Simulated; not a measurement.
Theory: DFT PBE, scalar-relativistic, plane waves, PAW. Cutoff 420 eV, Γ-centred meshes of about 0.25 Å⁻¹ or finer for metals and 0.3 Å⁻¹ for insulators (2π included), Gaussian smearing. No spin polarisation.

All energies are static (0 K, no zero-point motion).

Compare these two cells of ScTaN₂, each relaxed at this level.

A. Space group I4_1/amd (No. 141), tetragonal, a = 4.424 Å, c = 8.894 Å. Sc has 6 N at 2.21 Å, 8 Ta at 3.13–3.14 Å and 4 Sc at 3.14 Å; Ta has 6 N at 2.21–2.23 Å, 8 Sc at 3.13–3.14 Å and 4 Ta at 3.14 Å; N is surrounded by 3 Sc at 2.21 Å and 3 Ta at 2.21–2.23 Å.

B. Space group R-3m (No. 166), trigonal, a = 3.127 Å, c = 15.516 Å. Sc has 6 N at 2.24 Å, 6 Sc at 3.13 Å and 6 Ta at 3.15 Å; around Ta lie 6 N at 2.20 Å, 6 Ta at 3.13 Å and 6 Sc at 3.15 Å; N is surrounded by 3 Ta at 2.20 Å and 3 Sc at 2.24 Å.

Question: Which is lower in energy, and by how much?

Answer: B is lower, by 15 meV/atom. A has Sc and Ta ordered on rock salt sites, space group I4_1/amd (No. 141), 10.9 Å³/atom and no gap on its mesh; B has Sc and Ta ordered on rock salt sites, space group R-3m (No. 166), 10.9 Å³/atom and no gap. Both come from trial cells of a structure search.

The k mesh leaves some 4 meV/atom of noise in the energy of each metallic cell. These runs have no spin–orbit coupling, which can matter for Ta. Trial moments fell under 0.15 μB along the way in I4_1/amd and R-3m; another start might hold them. B has imaginary phonons (to 69i cm⁻¹ on its k mesh, which matters in a metal), so it may be a saddle point. A kick in its own cell came back all the same. With atoms moved at random, A came back.

Wall time of the runs, where recorded: PBE single point (3 runs, 4 to 8 atoms), 5.7 to 24 s each on one thread; PBE cell relaxation (2 runs, 4 to 8 atoms), 31 s to 1.7 min each on one thread; PBE phonon run, 28 min on 3 threads. They ran on Arm Neoverse V2. The times give a sense of scale, and aren't a controlled comparison. The hosts were shared with other jobs. The program was a development build.
